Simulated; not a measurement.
# YSi2: a short molecular-dynamics run

What does YSi2 do over 40 steps of 1 fs under a Nosé-Hoover thermostat at 300 K? The cell is a distorted structure of 12 atoms, taken as it stands, without a relaxation.

Program: an electronic-structure code. Level of theory: DFT PBE, plane waves, PAW, scalar-relativistic, no spin polarisation. These are calculated values, not measurements.

**1. The structure to begin with**

The cell holds 12 atoms (Si8Y4): a = 6.834 Å, b = 7.590 Å, c = 4.013 Å, α = 90.61°, β = 92.36°, γ = 89.77°.

Coordinates:

```cif
data_structure
_symmetry_space_group_name_H-M 'P 1'
_symmetry_Int_Tables_number 1
_cell_length_a 6.8339
_cell_length_b 7.5899
_cell_length_c 4.0130
_cell_angle_alpha 90.609
_cell_angle_beta 92.357
_cell_angle_gamma 89.769
_cell_volume 207.96
loop_
_atom_site_label
_atom_site_type_symbol
_atom_site_fract_x
_atom_site_fract_y
_atom_site_fract_z
_atom_site_occupancy
Si1 Si 0.14224 0.24741 0.48945 1
Si2 Si 0.17501 0.76715 0.48767 1
Si3 Si 0.67995 0.01161 0.49146 1
Si4 Si 0.65061 0.50413 0.54976 1
Si5 Si 0.31976 0.99422 0.50391 1
Si6 Si 0.30752 0.50866 0.50361 1
Si7 Si 0.81306 0.26435 0.48710 1
Si8 Si 0.81600 0.76099 0.46250 1
Y1 Y 0.01672 0.99152 0.97747 1
Y2 Y 0.99822 0.48342 0.97847 1
Y3 Y 0.50128 0.24334 0.96040 1
Y4 Y 0.51028 0.72928 0.98313 1
```

**2. The run**

Contents of input.yaml:

```yaml
crystal:
  lattice:
    - [5.910524, 3.427619, -0.136591]
    - [-3.781739, 6.580517, -0.039827]
    - [-0.062733, -0.060945, 4.012046]
  atoms:
    - { symbol: Si, position: [0.142235, 0.247409, 0.489452] }
    - { symbol: Si, position: [0.175012, 0.767146, 0.487674] }
    - { symbol: Si, position: [0.679951, 0.011609, 0.491456] }
    - { symbol: Si, position: [0.650609, 0.504135, 0.549764] }
    - { symbol: Si, position: [0.319756, 0.994224, 0.503914] }
    - { symbol: Si, position: [0.307516, 0.50866, 0.503606] }
    - { symbol: Si, position: [0.813062, 0.264348, 0.487102] }
    - { symbol: Si, position: [0.815999, 0.760985, 0.462503] }
    - { symbol: "Y", position: [0.01672, 0.991523, 0.977465] }
    - { symbol: "Y", position: [0.998216, 0.483423, 0.978468] }
    - { symbol: "Y", position: [0.501284, 0.243338, 0.960396] }
    - { symbol: "Y", position: [0.510276, 0.729278, 0.983127] }
kpoints:
  mp_grid: { grid: [2, 2, 4] }
magnetization:
  spin_polarized: false
scf:
  occupations: { method: fermi_dirac, width: 0.1 }
hamiltonian:
  pseudopotentials: { kind: paw }
  xc: pbe
basis:
  ecutwfc: 420
md:
  timestep: 1.0
  n_steps: 40
  ensemble: nvt_nose_hoover
  temperature: 300.0
  initial_velocities: maxwell_boltzmann
  seed: 487515
```

On the command line:

```
$ dft run input.yaml --threads 2 --pin off --max-ram 2560MiB --backend cpu --events-out ev --progress --plain --runs-dir out
```

What does the calculation give? Wanted: temperature, first and last step; temperature, second half; potential energy, second half; largest change of the conserved energy; mean square displacement, second half.

As calculated:

```
                              quantity                           value
                                length                40 steps of 1 fs
      temperature, first and last step                   300 and 890 K
              temperature, second half  mean 816 K, from 683 to 1065 K
         potential energy, second half     -76 meV/atom from the start
largest change of the conserved energy                   0.21 meV/atom
 mean square displacement, second half            Si 0.051, Y 0.014 Å²
```

**Reading.** Against a set 300 K the second half averages 816 K with a spread of 115 K (in equilibrium 12 atoms would scatter by about 74 K, over a far longer run); the potential energy of that half lies 76 meV/atom under the start, and the run is not yet in equilibrium. The conserved energy strays from its start by at most 0.21 meV/atom, 0.2 % of the mean kinetic energy, which is good for a step of 1 fs. No atom gets farther than 0.34 Å from its start, with the drift of the whole removed, against a typical spacing of 2.2 Å. A run of 40 fs with 12 atoms shows the motion but fixes no equilibrium value. The k-mesh is coarse.

Timing: the run behind this (12 atoms in its input) took 3.2 min of wall time on 2 threads of Arm Neoverse N1, with a peak memory of 0.56 GiB. The host was shared, and the program was a development build.
